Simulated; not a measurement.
# TiGe₂: reading a single point

```
Ti Ge
1.0
    -4.40503    5.02651    4.29711
    -0.00516   -2.53822    4.32101
     4.43923    2.54470   -0.00153
Ti Ge
4 8
Cartesian
  0.0395 -2.4216 4.1721
  0.0513 2.3981 4.2920
  2.3677 1.2259 2.5351
  -2.0103 1.3089 6.3539
  2.8943 2.6370 4.0308
  -1.6250 5.1202 4.4389
  1.1632 -0.5372 4.3122
  -2.7985 2.3992 4.4227
  -0.6550 0.8619 1.9510
  -0.8359 3.8805 6.2088
  0.8224 3.8907 2.3262
  -3.9643 3.7856 6.2543
```

Method: r2SCAN, collinear spin; PAW, plane waves to 500 eV, 3×4×4 (shifted by 0, 0.5, 0.5 steps) mesh, gaussian occupations (width 0.0416 eV), atoms fixed.

The state carries no moments; the state need not be the lowest.

Problem. Describe some of the short contacts.

Solution. Ti–Ge at 2.12 Å: least valence density 0.74 e/Å³ and ELF 0.39 there. Ge–Ge at 2.30 Å: least valence density 0.58 e/Å³ and ELF 0.63 there. Both are smooth PAW fields, read partly inside the augmentation spheres.

Problem. Is it stable against the elements?

Solution. 0.09 eV an atom against the elements' usual phases (free molecules for gases, crystals otherwise, with no correction for O₂ or N₂), so at this geometry it isn't bound against them. Relaxing would lower it.

Problem. Is the cell too large or too small?

Solution. The pressure is 12.4 GPa (compression positive), so with the atoms held at these fractions the cell would first expand; the forces are large, so a full relaxation may end otherwise. The principal stresses 4.4, 13.9, 19.1 GPa differ, so its shape would change too.

Problem. Is there a gap?

Solution. It is a metal, with about 5.1 states/eV a cell as the mean within 0.25 eV of the Fermi level, mostly Ti d (64 %) and Ge p (28 %).

Origin: a strained cell with displaced atoms, so it need not be a known compound. Caveats: the k mesh is coarse if the cell is a metal; atoms or cell far from equilibrium.

Time and hardware: the run behind this (12 atoms in its input) took 6.1 min of wall time on 2 threads (processor not recorded). The program was a development build.
